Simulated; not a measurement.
# LaNi2P2 (ThCr2Si2 type): a single-point run

The task is a single-point run on LaNi2P2 (ThCr2Si2 type). The structure is shown as the input types it.

Computed with an electronic-structure code (DFT PBE, scalar-relativistic, plane waves, PAW, unless a step's input says otherwise).

2 further runs of the same task are left out: 1 that didn't finish, 1 set aside as unsound or not needed.

### 1 The system as given

Symmetry: I4/mmm, No. 139, tetragonal system. The conventional cell has a = 4.007 Å, b = 4.007 Å, c = 9.680 Å, α = 90.00°, β = 90.00°, γ = 90.00°. La (site symmetry 4/mmm) has 10 P at 3.11 to 3.57 Å and 8 Ni at 3.14 Å as nearest neighbours. Ni (site symmetry -4m2) has 4 P at 2.31 Å as nearest neighbours. P (site symmetry 4mm) has 4 Ni at 2.31 Å and 1 P at 2.54 Å and 4 La at 3.11 Å as nearest neighbours.

As a file:

```xyz
5
Lattice="-2.0037 2.0037 4.8399 2.0037 -2.0037 4.8399 2.0037 2.0037 -4.8399" Properties=species:S:1:pos:R:3 pbc="T T T"
La    0.0000    0.0000    0.0000
Ni    0.0000    2.0037    2.4200
Ni    2.0037    0.0000    2.4200
P     0.0000    0.0000    3.5680
P     0.0000    0.0000    6.1118
```

### 2 The run

File input.yaml:

```yaml
crystal:
  lattice:
    - [-2.0037114858, 2.0037114858, 4.8399222653]
    - [2.0037114858, -2.0037114858, 4.8399222653]
    - [2.0037114858, 2.0037114858, -4.8399222653]
  atoms:
    - { symbol: La, position: [0.0, 0.0, 0.0] }
    - { symbol: Ni, position: [0.75, 0.25, 0.5], spin: 0.8 }
    - { symbol: Ni, position: [0.25, 0.75, 0.5], spin: 0.8 }
    - { symbol: P, position: [0.3686022242, 0.3686022242, 0.0] }
    - { symbol: P, position: [0.6313977758, 0.6313977758, 0.0] }
basis:
  ecutwfc: 420
  ecutrho_ratio: 1
kpoints:
  mp_grid: { grid: [10, 10, 10] }
hamiltonian:
  xc: pbe
scf:
  occupations: { method: gaussian, width: 0.05 }
  max_iter: 75
output:
  forces: true
  stress: true
magnetization:
  spin_polarized: true
```

Command:

```
$ dft run input.yaml --threads 4 --pin off --max-ram 8192MiB --backend cpu --events-out ev --progress --plain --runs-dir out
```

Q: Will this input give a usable result? If not, why, and what should change?

The program finished normally, with warnings (cutoff below recommended, seeded moment not kept). It gives a pressure of 21 GPa, which is large; a structure far from rest gives such values too, whatever the setting.

The suspect setting: basis.ecutrho_ratio is 1. The grid or cutoff for the density and potential is too coarse for the wavefunction basis: a density holds Fourier components up to twice the waves' wavevector.

Run again and compare: set basis.ecutrho_ratio to 4.

One of the runs behind this (5 atoms in its input, 3 SCF iterations), took 49 s on 4 threads of Arm Neoverse V2, with a peak memory of 1.4 GiB. The host was shared, so the time is rough. The program was a development build.
